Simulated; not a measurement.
# Calculated with an electronic-structure code: LaAs2, settings compared

Input:

```yaml
crystal:
  lattice:
    - [2.09961, 3.636629, 0.0]
    - [-2.09961, 3.636629, 0.0]
    - [0.0, 0.0, 4.820907]
  atoms:
    - { symbol: La, position: [0.0, 0.0, 0.0] }
    - { symbol: As, position: [0.3333, 0.3334, 0.5] }
    - { symbol: As, position: [0.6666, 0.6667, 0.5] }
  symmetry: { tolerance: 0.0003 }
kpoints:
  mp_grid: { grid: [5, 5, 4], shift: [0, 0, 0] }
magnetization:
  spin_polarized: false
scf:
  occupations: { method: fermi_dirac, width: 0.082 }
hamiltonian:
  pseudopotentials: { kind: paw }
  xc: pbe
  hubbard:
    projectors: all-electron-ortho-atomic
    sites: [{ species: La, l: d, u_eff: 7.28 }]
basis:
  ecutwfc: 420
output:
  forces: true
  stress: true
  eigenvalues: true
```

Launch command:

```bash
dft run input.yaml --threads 1 --pin off --max-ram 2560MiB --backend cpu --events-out ev --progress --plain --runs-dir out
```

Origin of the cell: a known structure type with other elements, at an estimated volume, so it need not be a known compound.

Output of this run (shortened):

```
Warning: the atoms were moved onto the symmetric positions of the space group found under crystal.symmetry.tolerance 3.0e-4 (fractional; no operation is sought that the atoms, as they stand i […]
La: projections on atomic orbitals take those of the free atom [Kr 4d10] 4f0 5s2 5p6 5d1 6s2, of charge +0.00 (hamiltonian.pseudopotentials.projection_atoms); the dataset's partial waves leav […]
As: projections on atomic orbitals take those of the free atom [Ar] 3d10 4s2 4p3, of charge +0.00 (hamiltonian.pseudopotentials.projection_atoms); the dataset's partial waves leave at most 1. […]
Pseudopotentials: kind: paw
Pseudopotential: La, paw, valence charge 11, recommended cutoff 420 eV (normal), La.paw
Pseudopotential: As, paw, valence charge 15, recommended cutoff 420 eV (normal), As.paw
Functional definition: PBE
  exchange = pbe_x(kappa = kappa, mu = beta*pi^2/3)
  correlation = pbe_c(beta = beta)
Crystal: 3 atoms, lattice volume = 73.620 Å³
Basis set: ecut = 420 eV, 1427 PW (Γ), exchange–correlation on 60×60×72 points (8 copies of the dense FFT grid, shifted against one another)
Bands: 25, of which v1, the nominal top of the filled ones, is band 21 counted from 1 (20 counted from 0)
[… 7 lines left out …]
Initial density: superposition of atomic densities (chi_scale 0.1, normalization cell, long waves kept (reshape's long-wave potential 0.00 eV rms))
Functional: x = pbe(κ = 0.804, μ = 0.219515), c = pbe(β = 0.066725)
SCF iter   1: F=—  HF=-15961.580438 eV  Δρ=1.92e-1  dr2=4.22e1
SCF iter   2: F=—  HF=-15961.559492 eV  Δρ=8.50e-2  dr2=6.69e0
SCF iter   3: F=—  HF=-15959.921295 eV  Δρ=5.78e-2  dr2=3.16e0  defer=32
SCF iter   4: F=—  HF=-15958.911347 eV  Δρ=8.09e-3  dr2=4.82e-2  defer=19
SCF iter   5: F=—  HF=-15958.976460 eV  Δρ=2.65e-2  dr2=8.39e-1  defer=8
[… 2 lines left out …]
SCF iter   8: F=—  HF=-15958.896863 eV  Δρ=6.45e-4  dr2=4.46e-4  defer=4
SCF iter   9: F=—  HF=-15958.896814 eV  Δρ=1.31e-4  dr2=1.51e-5  defer=4
SCF iter  10: F=—  HF=-15958.896812 eV  Δρ=3.08e-5  dr2=1.62e-6  defer=4
SCF iter  11: F=—  HF=-15958.896812 eV  Δρ=4.47e-5  dr2=2.36e-6  defer=4
SCF iter  12: F=-15958.896811 eV  HF=-15958.896811 eV  Δρ=6.60e-6  dr2=4.62e-8
SCF 1 converged in 12 iterations: F = -15958.896811 eV  dr2 = 4.62e-8
SCF converged after 12 iterations
Free energy (F): -15958.896811 eV
Harris-Foulkes:  -15958.896811 eV  (|F-HF|=4.63e-8)
Internal energy: -15958.829948 eV  (E = F + TS)
E sigma→0 (E₀):  -15958.863380 eV
Entropy (-TS):   -0.066863 eV (-22.288 meV/atom)
Fermi energy:    13.475374 eV
--- Per-component energies (eV) ---
  E_band       = -424.407213
  E_kinetic    = 399.303267
  E_local      = -4254.113631  (includes V_loc(G=0)·N_el)
  E_nonlocal   = -1234.964036
  E_hartree    = 2286.777276
  E_xc         = -298.165507
  E_vxc        = -306.666190  (∫ρ·V_xc dr)
  E_hubbard    = 3.873442  (on-site DFT+U / exact-exchange correction)
  E_vhub       = 3.336217  (the Hubbard potential's part of the band-sum identity)
  E_paw        = -9092.454777  (= ΣΔE_a)
  E_vpaw       = 395.139408  (= ΣTr[D̂ρ^β])
  E_aug_tail   = 0.000014  (compensation charges beyond the density's cutoff)
  E_ewald      = -3769.085995
  E_smearing   = -0.066863  (= −TS)
  Σ components = -15958.896811   (vs F -15958.896811, Δ=0.00e0)
--- Forces (eV/Å), atoms counted from 1 ---
  atom   1  La    -0.000000     0.000000     0.000000
  atom   2  As     0.000000     0.000000    -0.000000
  atom   3  As     0.000000     0.000000     0.000000
  max |Σ_I F_I| component: 2.78e-17 eV/Å
--- Stress (GPa, compression-positive) ---
       22.944761       0.000000       0.000000
       -0.000000      22.944761       0.000000
        0.000000       0.000000      -3.930017
  P = ⅓ Tr σ = 13.9865 GPa (139.865 kbar)
Occupation matrices written to <dir>
```

The same input was run again with these changes:

1. `scf.occupations.method` fermi_dirac → cold; `scf.occupations.width` 0.082 → 0.05
2. `hamiltonian.pseudopotentials` { kind: paw } → { kind: paw, source: jth }
3. `hamiltonian.xc` pbe → r2scan
4. `scf.occupations.width` 0.082 → default; `scf.occupations.method` fermi_dirac → tetrahedron; `magnetization` { spin_polarized: false } → { spin_polarized: true } (starts: ferro); typed moments: La1 2, As2 2, As3 2

```csv
run,end,SCF iterations,P (GPa),max force component (eV/Å),moment (μB),ΔE(σ→0) (meV/atom)
base,converged,12,13.99,0.000,–,0
1,converged,12,13.56,0.000,–,0.87
2,converged,12,14.04,0.000,–,–
3,converged,12,12.71,0.000,–,–
4,converged,18,13.89,0.000,0.33,-2.90
```

Energies are compared only where functional, datasets, charge and starting cell are the same.

Caveats of the base run: no moments, though an odd count or open d shells may carry them; no spin-orbit coupling, though heavy elements are present; the k mesh is coarse if the cell is a metal.

Run 2: the cutoff lies below the datasets' advice.
Run 3: the cutoff lies below the datasets' advice.
Run 4: a starting moment was lost; forces and stress under tetrahedra may miss the slope of the energy; one start, so the magnetic state may not be the lowest.

The base run took 3.3 s of wall time on 1 CPU thread(s) of a shared host, from the program's own first density.
